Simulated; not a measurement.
Notes on SbRh3

```
Sb Rh
1.0
     2.85812    4.95041    0.00000
    -2.85812    4.95041    0.00000
     0.00000   -3.30027    5.32395
Sb Rh
2 6
Direct
  0.18200 0.18200 0.54600
  0.81800 0.81800 0.45400
  0.42200 0.07850 0.24150
  0.74100 0.42200 0.24150
  0.07850 0.74100 0.24150
  0.57800 0.92150 0.75850
  0.25900 0.57800 0.75850
  0.92150 0.25900 0.75850
```

Method: LDA, no spin polarisation; PAW, plane waves to 420 eV, 6×6×6 Γ-centred mesh, cold occupations (width 0.0161 eV), atoms fixed.

(1) Is the cell too large or too small?

(2) Which atom feels the largest force, and which way?

(3) How is the charge shared?

(4) Is there a gap?

(5) Describe some of the short contacts.

Origin: a known structure type with other elements, at an estimated volume, so it need not be a known compound. Caveats: many states at the Fermi level without spin polarisation, so a magnetic state may lie lower; atoms or cell far from equilibrium.

## Answers

(1) The pressure is 12.8 GPa (compression positive), so with the atoms held at these fractions the cell would first expand; the forces are large, so a full relaxation may end otherwise. The principal stresses 7.8, 15.3, 15.3 GPa differ, so its shape would change too.

(2) The largest is on Sb1 (and as large on other atoms): 8.13 eV/Å, components (0.00, 0.00, -8.13). It makes 121° with the line to a nearest neighbour, Rh7 at 2.19 Å.

(3) Bader charges in e: Sb +0.99, Rh -0.33. In the mean Sb gives up most and Rh takes most.

(4) It is a metal, with about 11 states/eV a cell as the mean within 0.25 eV of the Fermi level, mostly Rh d (91 %).

(5) Sb–Rh at 2.19 Å: least valence density 0.94 e/Å³ and ELF 0.35 there. These are pseudo-fields; inside the PAW spheres they differ from the all-electron ones.

Timing: the run behind this (8 atoms in its input) took 98 s on one thread of Intel Xeon 6975P-C (Granite Rapids), with a peak memory of 0.78 GiB. The command was `dft run input.yaml --threads 1 --pin off --max-ram 2560MiB --backend cpu --events-out ev --progress --plain --runs-dir out`. The host was shared with other jobs. The program was a development build.
